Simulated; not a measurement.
**Single run: AsRu**

input.yaml:

```yaml
crystal:
  lattice:
    - [0.0, 2.650977, 2.650977]
    - [2.650977, 0.0, 2.650977]
    - [2.650977, 2.650977, 0.0]
  atoms:
    - { symbol: Ru, position: [0.0, 0.0, 0.0] }
    - { symbol: As, position: [0.5, 0.5, 0.5] }
  symmetry: { tolerance: 0.0003 }
kpoints:
  mp_grid: { grid: [6, 6, 6], shift: [0, 0, 0] }
magnetization:
  spin_polarized: false
scf:
  occupations: { method: fermi_dirac }
  initial_density: { chi_scale: 0.1 }
hamiltonian:
  pseudopotentials: { kind: paw }
  xc: pbe
basis:
  ecutwfc: 420
output:
  forces: true
  stress: true
  eigenvalues: true
accuracy: high
```

The command:

```bash
dft run input.yaml --threads 1 --pin off --max-ram 2560MiB --backend cpu --events-out ev --progress --plain --runs-dir out
```

Origin of the cell: a known structure type with other elements, at an estimated volume, so it need not be a known compound.

The smearing width isn't typed, so it takes its default of 0.1 eV.

Output (shortened):

```
Pseudopotentials: kind: paw
Pseudopotential: Ru, paw, valence charge 16, recommended cutoff 420 eV (normal), Ru.paw
Pseudopotential: As, paw, valence charge 15, recommended cutoff 420 eV (normal), As.paw
Functional definition: PBE
  exchange = pbe_x(kappa = kappa, mu = beta*pi^2/3)
  correlation = pbe_c(beta = beta)
Crystal: 2 atoms, lattice volume = 37.260 Å³
Basis set: ecut = 420 eV, 725 PW (Γ), exchange–correlation on 60×60×60 points (8 copies of the dense FFT grid, shifted against one another)
Bands: 20, of which v1, the nominal top of the filled ones, is band 16 counted from 1 (15 counted from 0)
Symmetry: 48 space group operations
Space group: Fm-3m (ITA 225), of the structure as read, at distance tolerance 1.0e-3 Å
k-points: 16 of 216
[… 4 lines left out …]
Initial density: superposition of atomic densities (chi_scale 0.1, normalization cell, long waves kept (reshape's long-wave potential 0.00 eV rms))
Functional: x = pbe(κ = 0.804, μ = 0.219515), c = pbe(β = 0.066725)
SCF iter   1: F=—  HF=-10734.234494 eV  Δρ=6.59e-2  dr2=1.68e0
SCF iter   2: F=—  HF=-10734.024178 eV  Δρ=3.48e-2  dr2=4.74e-1
SCF iter   3: F=—  HF=-10733.949131 eV  Δρ=3.82e-3  dr2=3.57e-3
SCF iter   4: F=—  HF=-10733.949453 eV  Δρ=8.18e-4  dr2=4.05e-4
SCF iter   5: F=—  HF=-10733.949129 eV  Δρ=4.48e-4  dr2=5.78e-5
SCF iter   6: F=—  HF=-10733.949141 eV  Δρ=1.00e-4  dr2=2.45e-6
SCF iter   7: F=—  HF=-10733.949142 eV  Δρ=2.62e-5  dr2=2.17e-7
SCF iter   8: F=-10733.949142 eV  HF=-10733.949142 eV  Δρ=5.29e-6  dr2=1.15e-8
SCF iter   9: F=—  HF=-10733.949142 eV  Δρ=1.12e-6  dr2=4.56e-10
SCF iter  10: F=-10733.949142 eV  HF=-10733.949142 eV  Δρ=2.35e-7  dr2=2.80e-11
SCF 1 converged in 10 iterations: F = -10733.949142 eV  dr2 = 2.80e-11
SCF converged after 10 iterations
Free energy (F): -10733.949142 eV
Harris-Foulkes:  -10733.949142 eV  (|F-HF|=2.18e-11)
Internal energy: -10733.847581 eV  (E = F + TS)
E sigma→0 (E₀):  -10733.898362 eV
Entropy (-TS):   -0.101561 eV (-50.780 meV/atom)
Fermi energy:    14.174782 eV
--- Per-component energies (eV) ---
  E_band       = -366.659452
  E_kinetic    = 615.341600
  E_local      = -3161.322083  (includes V_loc(G=0)·N_el)
  E_nonlocal   = -322.465065
  E_hartree    = 1405.216946
  E_xc         = -266.741837
  E_vxc        = -314.478747  (∫ρ·V_xc dr)
  E_paw        = -5298.841524  (= ΣΔE_a)
  E_vpaw       = 5.831169  (= ΣTr[D̂ρ^β])
  E_aug_tail   = -0.000164  (compensation charges beyond the density's cutoff)
  E_ewald      = -3705.035455
  E_smearing   = -0.101561  (= −TS)
  Σ components = -10733.949142   (vs F -10733.949142, Δ=0.00e0)
--- Forces (eV/Å), atoms counted from 1 ---
  atom   1  Ru    -0.000000     0.000000     0.000000
  atom   2  As     0.000000     0.000000     0.000000
  max |Σ_I F_I| component: 0.0 eV/Å
--- Stress (GPa, compression-positive) ---
      -15.503560      -0.000000       0.000000
       -0.000000     -15.503560       0.000000
       -0.000000       0.000000     -15.503560
  P = ⅓ Tr σ = -15.5036 GPa (-155.036 kbar)
```

Caveats: no moments, though an odd count or open d shells may carry them; the k mesh is coarse if the cell is a metal.

It ran for 0.68 s on 1 thread of Intel(R) Xeon(R) 6975P-C (Granite Rapids), with other jobs on the host, peak memory 0.33 GiB, from the program's own first density.
